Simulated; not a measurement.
# Energy ranking of Ti2PdS2 structures

Level of theory: DFT PBE, scalar-relativistic, plane waves, PAW. All cells share a 420 eV cutoff and Γ-centred k meshes spaced at most about 0.3 Å⁻¹ (about 0.25 or finer for metals, 2π included). Cells run with spin keep no moment; the others have no spin polarisation.

The zero of energy is the elements' standard structures at the same level; no fitted shifts are applied.

These are static total energies at zero pressure. Larger cells and other orderings weren't all tried, so the list isn't exhaustive. No dispersion correction is applied, so the spacing and binding between layers, chains or molecules are poorly described (P4/mmm), and this can change margins and order among such cells. The reference form of S is held partly by dispersion forces, which this level lacks.

Invented guesses were relaxed alike, and ends that match in structure were merged. ΔE counts from the first row. Coordination counts S atoms around Pd and Ti (those within 1.25 times the shortest such distance or 1.15 times the sum of covalent radii; a plus sign parts nearer from farther groups). The ends were matched against large subsets of the Crystallography Open Database and the Materials Project, so a missing match doesn't prove that a structure is unreported.

```
#                         reached from  type and space group  atoms  Å³/atom  coordination  ΔE (meV/atom)  gap on mesh (eV)  in databases
1  a cell proposed by chemical analogy      I4/mmm (No. 139)      5     15.5  Ti 4+1, Pd 2              0              0.00      no match
2                          random cell      P4/mmm (No. 123)      5     19.2    Ti 4, Pd 2             31              0.00      no match
3  a cell proposed by chemical analogy      P4/mbm (No. 127)     10     14.6    Ti 6, Pd 4             46              0.00      no match
```

The lowest: Space group I4/mmm (No. 139), tetragonal, a = 3.282 Å, c = 14.349 Å. Around Ti lie 4 S at 2.46 Å, 4 Pd at 2.89 Å and 1 S at 2.92 Å; Pd has 2 S at 2.53 Å, 8 Ti at 2.89 Å and 4 Pd at 3.28 Å; S has 4 Ti at 2.46 Å and 1 Pd at 2.53 Å. Its energy over the elements is −1.02 eV/atom. Whether it is stable depends on the other phases of the system, which aren't compared here. An observed structure of this formula, if there is one, may be missing.

```cif
data_structure
_symmetry_space_group_name_H-M 'I4/mmm'
_symmetry_Int_Tables_number 139
_cell_length_a 3.2822
_cell_length_b 3.2822
_cell_length_c 14.3491
_cell_angle_alpha 90.000
_cell_angle_beta 90.000
_cell_angle_gamma 90.000
_cell_volume 154.58
loop_
_atom_site_label
_atom_site_type_symbol
_atom_site_symmetry_multiplicity
_atom_site_Wyckoff_symbol
_atom_site_fract_x
_atom_site_fract_y
_atom_site_fract_z
_atom_site_occupancy
Ti1 Ti 4 e 0.50000 0.50000 0.11986 1
Pd1 Pd 2 a 0.00000 0.00000 0.00000 1
S1 S 4 e 0.00000 0.00000 0.17637 1
```

The second: Space group P4/mmm (No. 123), tetragonal, a = 3.204 Å, c = 9.349 Å. Ti is surrounded by 4 S at 2.46 Å and 4 Pd at 2.84 Å; around Pd lie 2 S at 2.68 Å, 8 Ti at 2.84 Å and 4 Pd at 3.20 Å; S has 4 Ti at 2.46 Å, 1 Pd at 2.68 Å and 4 S at 3.20 Å. Counting S atoms around Pd and Ti, the first has Ti 4+1, Pd 2 and the second has Ti 4, Pd 2. Cells relaxed within their symmetry can be saddle points. Some types were kept out of the candidates beforehand, so the set may lack a known form.
